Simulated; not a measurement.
The elements of this relaxed trial crystal are hidden behind letters.

```
lattice vectors (Å)
   2.0834    1.2028   14.0656
  -2.0834    1.2028   14.0656
   0.0000   -2.4057   14.0656
fractional positions
X 0.3764 0.3764 0.3764
X 0.1177 0.1177 0.1177
X 0.8823 0.8823 0.8823
X 0.5000 0.5000 0.5000
X 0.6236 0.6236 0.6236
Z 0.7505 0.7505 0.7505
Z 0.2495 0.2495 0.2495
Q 0.0000 0.0000 0.0000
```

Level of theory: DFT PBE, scalar-relativistic, plane waves, PAW. Plane waves to 420 eV, a 12×12×12 mesh through Γ for the 8-atom cell and 0.10 eV Gaussian smearing; no spin polarisation.

| Quantity | Value |
| --- | --- |
| Space group | R-3m (No. 166) |
| Conventional cell | a = 4.167 Å, c = 42.197 Å |
| Volume per atom | 26.44 Å³ |
| Density | 6.42 g/cm³ |
| Formation energy | +0.01 eV/atom |
| Gap on the 12×12×12 mesh of the 8-atom cell | 0 eV (a metal) |

Energies are uncorrected and count from the elements' standard states at the same level.

**Question.** X is a p-block element of period 5, Z is a p-block element of period 4 and Q is a p-block element of period 4. Which elements are they?

**Answer.** X = Sn, Z = Ge, Q = Se, so the formula is Sn5Ge2Se. Density times volume gives a mean mass of 6.42 × 26.44/1.6605 = 102.2 u per atom, and this set has 102.2 u. Sn on a site of symmetry 3m is surrounded by 3 Ge at 2.96 Å and 3 Se at 3.01 Å; Ge is surrounded by 6 Sn at 2.80–2.96 Å; Se has 6 Sn at 3.01 Å; 2 more sites not described. Other sets within the hints have nearly the same mass, so mass alone doesn't settle it; this one was computed.

A structure relaxed within its symmetry needn't be a true minimum.

Cost: of two of the runs behind this (PBE cell relaxation; inputs of 8 atoms), the shorter took 26 s of wall time and the longer 13 min, on one thread of Intel Xeon 6975P-C (Granite Rapids). Launch command: `dft run input.yaml --threads 1 --pin off --max-ram 2560MiB --backend cpu --events-out ev --progress --plain --runs-dir out`. The hosts were shared with other jobs. The program was a development build.
